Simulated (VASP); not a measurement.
## KH (zincblende): gaps by functional in VASP

```xyz
2
Lattice="0.0000 3.1042 3.1042 3.1042 0.0000 3.1042 3.1042 3.1042 0.0000" Properties=species:S:1:pos:R:3 pbc="T T T"
K     0.0000    0.0000    0.0000
H     1.5521    1.5521    1.5521
```

All runs share this cell. Band v is the last that the valence electrons fill when counted band by band, and c is the next. A negative gap between them is a band overlap, as in a metal.

Q: Rank these levels of theory by the band gap that they give, smallest first.
A. PBE0
B. HSE06
C. r²SCAN
D. PBE
E. LDA
F. PBEsol

A: E (3.29 eV), F (3.50 eV), D (3.64 eV), C (3.95 eV), B (4.60 eV), A (5.32 eV).
